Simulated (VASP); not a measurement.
# From an unnamed-code input to VASP: ZnSe (distorted zincblende)

Unnamed-code input

```yaml
crystal:
  lattice:
    - [-0.0295, 2.8257, 2.7329]
    - [2.7666, -0.0045, 2.7079]
    - [2.7513, 2.7855, 0.0108]
  atoms:
    - { symbol: Zn, position: [0.0206, 0.9996, 0.9943] }
    - { symbol: Se, position: [0.2474, 0.1946, 0.2786] }
kpoints:
  mp_grid: { grid: [6, 6, 6] }
hamiltonian:
  xc: pbesol
scf:
  occupations: { method: fermi_dirac, width: 0.02 }
  n_extra_bands: 4
output:
  forces: true
  stress: true
  eigenvalues: true
```

Q: Write VASP inputs for this cell and level of theory.

A: 

INCAR

```
GGA = PS
LASPH = .TRUE.
LWAVE = .FALSE.
LELF = .TRUE.
EDIFF = 1E-7
NBANDS = 16
LCHARG = .TRUE.
NELM = 120
ENCUT = 520
IBRION = -1
LREAL = .FALSE.
NSW = 0
SIGMA = 0.02
PREC = Accurate
ISMEAR = -1
ISIF = 2
```

KPOINTS

```
KPOINTS created by Atomic Simulation Environment
0
Gamma
6 6 6
0 0 0
```

POSCAR

```
Zn Se
 1.0000000000000000
    -0.0295000000000000    2.8256999999999999    2.7328999999999999
     2.7665999999999999   -0.0045000000000000    2.7079000000000000
     2.7513000000000001    2.7854999999999999    0.0108000000000000
 Zn  Se
   1   1
Cartesian
  5.5005032500000004  2.8233338699999999  2.7738530199999998
  1.2975942400000000  1.4742427800000000  1.2060856800000002
```

VASP ran with the recommended PBE PAW datasets (18 valence electrons in the cell). Other inputs would serve too.

```
                                           unnamed       VASP
gap between bands v and c on the k mesh    1.34 eV    1.35 eV
         least direct gap on the k mesh    1.34 eV    1.35 eV
                               pressure    6.0 GPa    6.4 GPa
                          largest force  1.52 eV/Å  1.54 eV/Å
```

Datasets and cutoffs are each program's own. VASP's cell holds 18 valence electrons and the unnamed code's 28. The unnamed code's stress includes a Pulay correction; VASP's doesn't.

Run time: the PBEsol single point behind this (2 atoms in its input) took 86 s of wall time on one MPI rank of Intel Xeon Platinum 8488C. Launch command: `mpirun -np 1 vasp_std`. The host was shared, so the time is rough.
